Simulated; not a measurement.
Formation energy of LaTe2 in the UAs2-type structure

Computed with an electronic-structure code (plane waves, PAW, 420 eV cutoff): PBE with spin–orbit coupling, two-component spinors, 6×6×4 k-mesh, Gaussian smearing of 0.05 eV; PAW files: the program's generated set soft_2.

The start was a prototype's sites filled with these elements; the Crystallography Open Database holds the compound in this structure.

The structure is tetragonal, space group P4/nmm (No. 129). The conventional cell has a = 4.581 Å, b = 4.581 Å, c = 9.247 Å, α = 90.00°, β = 90.00°, γ = 90.00°. La (site symmetry 4mm) has 9 Te at 3.34 to 3.41 Å as nearest neighbours. Te (site symmetry 4mm) is surrounded by 5 La at 3.34 to 3.35 Å. Te (site symmetry -4m2) has 4 Te at 3.24 Å and 4 La at 3.41 Å as nearest neighbours. (Shells end 15 % past the nearest neighbour.)

The elements were computed in their standard states with the same datasets, cutoff and functional. Total energies depend on the potentials used, so only differences within one code and one set of settings carry meaning.

Energy of the relaxed cell (6 atoms, smearing extrapolated to zero): -40449.918 eV. Elements, in eV/atom: La -6255.409, Te -6982.686.

What is the formation energy?

[-40449.918 − (2 × -6255.409 + 4 × -6982.686)] / 6 = -1.39 eV/atom, or -134 kJ per mole of atoms.

The value is for 0 K, without zero-point energy. A negative value shows stability against the elements alone, not against other compounds or structures.

Cost: the run behind this (6 atoms in its input, 3 SCF iterations) took 7.6 min of wall time on 4 threads of Arm Neoverse V2, with a peak memory of 3.5 GiB. Command: `dft run input.yaml --threads 4 --pin off --max-ram 8192MiB --backend cpu --events-out ev --progress --plain --runs-dir out`. The host was shared with other jobs. The program was a development build.
